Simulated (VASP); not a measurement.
# InSe in VASP: single point with PBEsol+D3(BJ)

Aim: the single point of InSe with PBEsol+D3(BJ).

Everything below comes from runs of VASP 6.6.1. Logs are shortened: lines on timing, memory, paths and dates and some standing lists are left out, and cuts for length are marked.

## Step 1: The slab as given

The cell holds a slab with vacuum, 4 atoms: a = 3.877 Å, b = 3.877 Å, c = 28.760 Å, α = 90.00°, β = 90.00°, γ = 120.00°.

The cell was built by a generator and needn't be a form met in nature.

## Step 2: Single point, PBEsol+D3(BJ)

The input, INCAR:

```
SYSTEM = InSe
PREC = Accurate
ENCUT = 520
EDIFF = 1E-6
ISMEAR = 0
SIGMA = 0.04
LREAL = .False.
LASPH = .True.
NELM = 100
ALGO = Fast
ISIF = 2
LWAVE = .False.
LCHARG = .False.
LDIPOL = .True.
IDIPOL = 3
DIPOL = 0.5 0.5 0.362
GGA = PS
IVDW = 12
NBANDS = 27
```

The input, KPOINTS:

```
regular mesh
0
Gamma
  12 12 1
  0 0 0
```

The input, POSCAR:

```
InSe
1.0
    3.8774096402      0.0000000000      0.0000000000
   -1.9387048201      3.3579352493      0.0000000000
    0.0000000000      0.0000000000     28.7600000000
Se In
2 2
Direct
    0.6666666667      0.3333333333      0.2672587486
    0.6666666667      0.3333333333      0.4558015949
    0.3333333333      0.6666666667      0.3138796955
    0.3333333333      0.6666666667      0.4093936408
```

Potentials or basis: VASP PAW PBE potentials, release 64 (Se, In_d).

On the command line:

```
$ cat potpaw_PBE.64/Se/POTCAR potpaw_PBE.64/In_d/POTCAR > POTCAR
$ mpirun -np 1 vasp_std > vasp.out
```

OUTCAR:

```text
SYSTEM = InSe
   PREC = Accurate
   ENCUT = 520
   EDIFF = 1E-6
   ISMEAR = 0
   LREAL = .False.
   LASPH = .True.
   NELM = 100
   ISIF = 2
   GGA = PS
   IVDW = 12
 IVDW          = 12

 ion  position               nearest neighbor table
   1  0.667  0.333  0.267-   3 2.61   3 2.61   3 2.61
   2  0.667  0.333  0.456-   4 2.61   4 2.61   4 2.61
   3  0.333  0.667  0.314-   1 2.61   1 2.61   1 2.61   4 2.75
   4  0.333  0.667  0.409-   2 2.61   2 2.61   2 2.61   3 2.75

  LATTYP: Found a hexagonal cell.
 ALAT       =     3.8774096402
 C/A-ratio  =     7.4173230762

  Lattice vectors:

 A1 = (   3.8774096402,   0.0000000000,   0.0000000000)
 A2 = (  -1.9387048201,   3.3579352493,   0.0000000000)
 A3 = (   0.0000000000,   0.0000000000,  28.7600000000)

Analysis of symmetry for initial positions (statically):
=====================================================================
 Subroutine PRICEL returns:
 Original cell was already a primitive cell.

 Routine SETGRP: Setting up the symmetry group for a
 hexagonal supercell.

 Subroutine GETGRP returns: Found  6 space group operations
 (whereof  6 operations were pure point group operations)
 out of a pool of 24 trial point group operations.

The static configuration has the point symmetry C_3v.

Analysis of symmetry for dynamics (positions and initial velocities):
=====================================================================
 Subroutine PRICEL returns:
 Original cell was already a primitive cell.

 Routine SETGRP: Setting up the symmetry group for a
 hexagonal supercell.

 Subroutine GETGRP returns: Found  6 space group operations
 (whereof  6 operations were pure point group operations)
 out of a pool of 24 trial point group operations.

The dynamic configuration has the point symmetry C_3v.

 Subroutine INISYM returns: Found  6 space group operations
 (whereof  6 operations are pure point group operations),
 and found     1 'primitive' translations

----------------------------------------------------------------------------------------

                                     Primitive cell

  volume of cell :     374.4578

  direct lattice vectors                    reciprocal lattice vectors
     3.877409640  0.000000000  0.000000000     0.257904140  0.148901025  0.000000000
    -1.938704820  3.357935249  0.000000000     0.000000000  0.297802050  0.000000000
     0.000000000  0.000000000 28.760000000     0.000000000  0.000000000  0.034770515

  length of vectors
     3.877409640  3.877409640 28.760000000     0.297802050  0.297802050  0.034770515

  position of ions in fractional coordinates (direct lattice)
     0.666666667  0.333333333  0.267258749
     0.666666667  0.333333333  0.455801595
     0.333333333  0.666666667  0.313879695
     0.333333333  0.666666667  0.409393641

  ion indices of the primitive-cell ions
   primitive index   ion index
                 1           1
                 2           2
                 3           3
                 4           4

----------------------------------------------------------------------------------------

 KPOINTS: regular mesh

Automatic generation of k-mesh.
 Grid dimensions read from file:
 generate k-points for:   12   12    1

 Generating k-lattice:

  Cartesian coordinates                     Fractional coordinates (reciprocal lattice)
     0.021492012  0.012408419  0.000000000     0.083333333 -0.000000000  0.000000000
     0.000000000  0.024816837  0.000000000     0.000000000  0.083333333  0.000000000
     0.000000000  0.000000000  0.034770515     0.000000000  0.000000000  1.000000000

  Length of vectors
     0.024816837  0.024816837  0.034770515

  Shift w.r.t. Gamma in fractional coordinates (k-lattice)
     0.000000000  0.000000000  0.000000000

 Subroutine IBZKPT returns following result:
 ===========================================

 Found     19 irreducible k-points:

 Following reciprocal coordinates:
            Coordinates               Weight
  0.000000  0.000000  0.000000      1.000000
  0.083333 -0.000000  0.000000      6.000000
  0.166667 -0.000000  0.000000      6.000000
  0.250000  0.000000  0.000000      6.000000
  0.333333  0.000000  0.000000      6.000000
  0.416667  0.000000  0.000000      6.000000
[... 11 lines left out ...]
  0.333333  0.250000  0.000000     12.000000
  0.333333  0.333333  0.000000      2.000000
   k-points           NKPTS =     19   k-points in BZ     NKDIM =     19   number of bands    NBANDS=     27
   number of dos      NEDOS =    301   number of ions     NIONS =      4
   total plane-waves  NPLWV = 194400
   dimension x,y,z NGX =    30 NGY =   30 NGZ =  216
   dimension x,y,z NGXF=    60 NGYF=   60 NGZF=  432
   ions per type =               2   2
   NGX,Y,Z   is equivalent  to a cutoff of  12.86, 12.86, 12.49 a.u.
   NGXF,Y,Z  is equivalent  to a cutoff of  25.73, 25.73, 24.97 a.u.
 SYSTEM =  InSe
   PREC   = accura    normal or accurate (medium, high low for compatibility)
   ISTART =      0    job   : 0-new  1-cont  2-samecut
   ICHARG =      2    charge: 1-file 2-atom 10-const
   ISPIN  =      1    spin polarized calculation?
   LNONCOLLINEAR =      F non collinear calculations
   LSORBIT =      F    spin-orbit coupling
   LASPH  =      T    aspherical Exc in radial PAW
   ENCUT  =  520.0 eV  38.22 Ry    6.18 a.u.   7.21  7.21 53.47*2*pi/ulx,y,z
   NELM   =    100;   NELMIN=  2; NELMDL= -5     # of ELM steps
   EDIFF  = 0.1E-05   stopping-criterion for ELM
   LREAL  =      F    real-space projection
   EDIFFG = 0.1E-04   stopping-criterion for IOM
   NSW    =      0    number of steps for IOM
   IBRION =     -1    ionic relax: 0-MD 1-quasi-New 2-CG
   NFREE  =      0    steps in history (QN), initial steepest desc. (CG)
   ISIF   =      2    stress and relaxation
   ISYM   =      2    0-nonsym 1-usesym 2-fastsym
   POTIM  = 0.5000    time-step for ionic-motion
   TEBEG  =    0.0;   TEEND  =   0.0 temperature during run
   PSTRESS=    0.0 pullay stress
   NELECT =      38.0000    total number of electrons
   NUPDOWN=      -1.0000    fix difference up-down
   EMIN   =  10.00;   EMAX   =-10.00  energy-range for DOS
   EFERMI =   0.00;   METHOD = LEGACY
   ISMEAR =     0;   SIGMA  =   0.04  broadening in eV -4-tet -1-fermi 0-gaus
   EFERMI_NEDOS =   21; number of points for ismear=-14 and -15
   IALGO  =     68    algorithm
   IMIX   =      4    mixing-type and parameters
     AMIX     =   0.40;   BMIX     =  1.00
     AMIX_MAG =   1.60;   BMIX_MAG =  1.00
  volume/ion in A,a.u.               =      93.61       631.74
  Fermi-wavevector in a.u.,A,eV,Ry     =   0.763604  1.443003  7.933443  0.583092
  Thomas-Fermi vector in A             =   1.863323
   LORBIT       =      0    0 simple, 1 ext, 2 COOP (PROOUT), +10 PAW based schemes
   GGA     = PS    functional components
   LHFCALC =     F    Hartree Fock is set to
   AEXX    =    0.0000 exact exchange contribution
   IVDW    =    12    specifies the selected vdW correction
   LEPSILON=     F    determine dielectric tensor
   LRPA    =     F    only Hartree local field effects (RPA)
 non-spin polarized calculation
 RMM-DIIS sequential band-by-band and
 Gauss-broadening in eV      SIGMA  =   0.04
  energy-cutoff  :      520.00
  volume of cell :      374.46
 maximum number of plane-waves:     10115
 NGX is ok and might be reduce to    30
   NGX = 15   NGY = 15   NGZ =107

 number of electron      38.0000011 magnetization

 dipolmoment           0.000000      0.000000     -0.001007 electrons x Angstroem

 Free energy of the ion-electron system (eV)
  ---------------------------------------------------
  ext. energy  EPLUGINS =         0.00000000
  ---------------------------------------------------
  free energy    TOTEN  =       -15.49770120 eV

  energy without entropy =      -15.49770120  energy(sigma->0) =      -15.49770120

 E-fermi :  -3.0990     XC(G=0):  -3.0950

 val. band max:       -3.2715950748   @ k =   0.0000   0.0000   0.0000
 cond. band min:      -1.1642244626   @ k =   0.0000   0.0000   0.0000
 fundamental gap:      2.1073706122
 Fermi energy:        -3.0989834826

 k-point     1 :       0.0000    0.0000    0.0000
  band No.  band energies     occupation
      1     -17.1285      2.00000
      2     -16.9204      2.00000
      3     -16.9204      2.00000
      4     -16.8268      2.00000
      5     -16.8268      2.00000
      6     -16.8119      2.00000
[... 19 lines left out ...]
     26       3.0163      0.00000
     27       3.0963      0.00000

 k-point     2 :       0.0833   -0.0000    0.0000
  band No.  band energies     occupation
      1     -17.1283      2.00000
      2     -16.9597      2.00000
      3     -16.9187      2.00000
      4     -16.8699      2.00000
      5     -16.8205      2.00000
      6     -16.8156      2.00000
[... 19 lines left out ...]
     26       3.1137      0.00000
     27       3.1222      0.00000

 k-point     3 :       0.1667   -0.0000    0.0000
  band No.  band energies     occupation
      1     -17.1370      2.00000
      2     -17.0345      2.00000
      3     -16.9638      2.00000
      4     -16.9158      2.00000
      5     -16.8231      2.00000
      6     -16.8034      2.00000
[... 19 lines left out ...]
     26       2.9681      0.00000
     27       3.3633      0.00000

 k-point     4 :       0.2500    0.0000    0.0000
  band No.  band energies     occupation
      1     -17.1875      2.00000
      2     -17.0687      2.00000
      3     -17.0584      2.00000
      4     -16.9148      2.00000
      5     -16.8331      2.00000
      6     -16.7798      2.00000
[... 19 lines left out ...]
     26       3.2545      0.00000
     27       3.7911      0.00000
[... 366 lines left out ...]
      4     -16.9402      2.00000
      5     -16.8252      2.00000
      6     -16.7583      2.00000
[... 19 lines left out ...]
     26       4.6515      0.00000
     27       4.9642      0.00000

 k-point    18 :       0.3333    0.2500    0.0000
  band No.  band energies     occupation
      1     -17.3091      2.00000
      2     -17.1994      2.00000
      3     -17.0585      2.00000
      4     -16.9473      2.00000
      5     -16.8195      2.00000
      6     -16.7587      2.00000
[... 19 lines left out ...]
     26       4.8385      0.00000
     27       4.9329      0.00000

 k-point    19 :       0.3333    0.3333    0.0000
  band No.  band energies     occupation
      1     -17.3118      2.00000
      2     -17.2038      2.00000
      3     -17.0572      2.00000
      4     -16.9524      2.00000
      5     -16.8106      2.00000
      6     -16.7662      2.00000
[... 19 lines left out ...]
     26       5.0215      0.00000
     27       5.1627      0.00000

------------------------ aborting loop because EDIFF is reached ----------------------------------------

 vacuum level on the upper side and lower side of the slab       (xc-potential included)        -0.014        -0.000

 Edisp (eV)   -0.86214

 E8    (eV) :    -0.6061

  FORCE on cell =-STRESS in cart. coord.  units (eV):
  Direction    XX          YY          ZZ          XY          YZ          ZX
  --------------------------------------------------------------------------------------
  -------------------------------------------------------------------------------------
  Total       1.28288     1.28288     0.13025     0.00000    -0.00000     0.00000
  in kB       5.48900     5.48900     0.55729     0.00000    -0.00000     0.00000
  external pressure =        3.85 kB  Pullay stress =        0.00 kB

 VOLUME and BASIS-vectors are now :
 -----------------------------------------------------------------------------
  energy-cutoff  :      520.00
  volume of cell :      374.46
      direct lattice vectors                 reciprocal lattice vectors
     3.877409640  0.000000000  0.000000000     0.257904140  0.148901025  0.000000000
    -1.938704820  3.357935249  0.000000000     0.000000000  0.297802050  0.000000000
     0.000000000  0.000000000 28.760000000     0.000000000  0.000000000  0.034770515

 POSITION                                       TOTAL-FORCE (eV/Angst)
 -----------------------------------------------------------------------------------
      1.93870      1.11931      7.68636         0.000000     -0.000000     -0.024367
      1.93870      1.11931     13.10885         0.000000      0.000000      0.071289
     -0.00000      2.23862      9.02718        -0.000000      0.000000      0.013320
     -0.00000      2.23862     11.77416         0.000000      0.000000     -0.060242
 -----------------------------------------------------------------------------------
    total drift:                                0.000000      0.000000      0.002011

  FREE ENERGIE OF THE ION-ELECTRON SYSTEM (eV)
  ---------------------------------------------------
  free  energy   TOTEN  =       -16.3598364864 eV

  energy  without entropy=      -16.3598364864  energy(sigma->0) =      -16.35983649

 vacuum level on the upper side and lower side of the slab         2.834         2.848
```

Wall time 9.1 min (1 thread of Intel Xeon Platinum 8259CL at 2.50GHz (Skylake/Cascade Lake), shared host); peak memory 0.55 GiB.

Results:

* Free energy: -16.3598 eV
* Largest force: 0.071 eV/Å
* Band gap on the k mesh: 2.11 eV, direct
* Dispersion energy per atom: -0.216 eV

Forces in eV/Å, atoms in the order of the input:
```
Se   0.000  0.000 -0.024
Se   0.000  0.000  0.071
In   0.000  0.000  0.013
In   0.000  0.000 -0.060
```

Caveat: the PAW data sets were made with another functional, which shifts forces and pressure a little; spin-orbit coupling is left out, which moves the levels of the heavy elements.
